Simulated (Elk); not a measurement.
# A metal with nuclear charge 56.95 (Ba–La)

Fractional nuclear charges stand for the mean of neighbouring elements (the virtual-crystal approximation); no such atom exists.

Elk 11.2.3 (with local patches), all-electron APW+lo, PBEsol, scalar-relativistic bands, R·Kmax = 7.5, lmax = 8, energies extrapolated to zero smearing, Fermi–Dirac smearing of 0.054 eV, spheres of 2.60 bohr, meshes bcc 13×13×13, fcc 13×13×13, hcp 12×12×7; all structures at 34.00 Å³/atom, hcp at c/a = 1.62. For eight real non-magnetic metals such differences agreed with a second LAPW code within 2 meV/atom on the same meshes, but the meshes themselves leave up to 10 meV/atom. N(EF) comes from the interpolated density of states. The volume was set, not relaxed.

```csv
structure,"E − E(bcc, no spin) (meV/atom)","N(EF), interpolated DOS (states/eV/atom)"
bcc,0.0,2.42
fcc,-142.7,1.68
hcp,?,?
```

(1) Give the missing entry: row "hcp", column "E − E(bcc, no spin) (meV/atom)".

(2) Fill in "N(EF), interpolated DOS (states/eV/atom)" for the row "hcp".

Answers

(1) -102.0.

(2) 1.82.

Cost: 3 timed runs behind this took 20 to 50 s of wall time each, on one thread of Arm Neoverse N1. Launch command: `OMP_NUM_THREADS=1 elk`. The hosts were shared, so the times are rough.
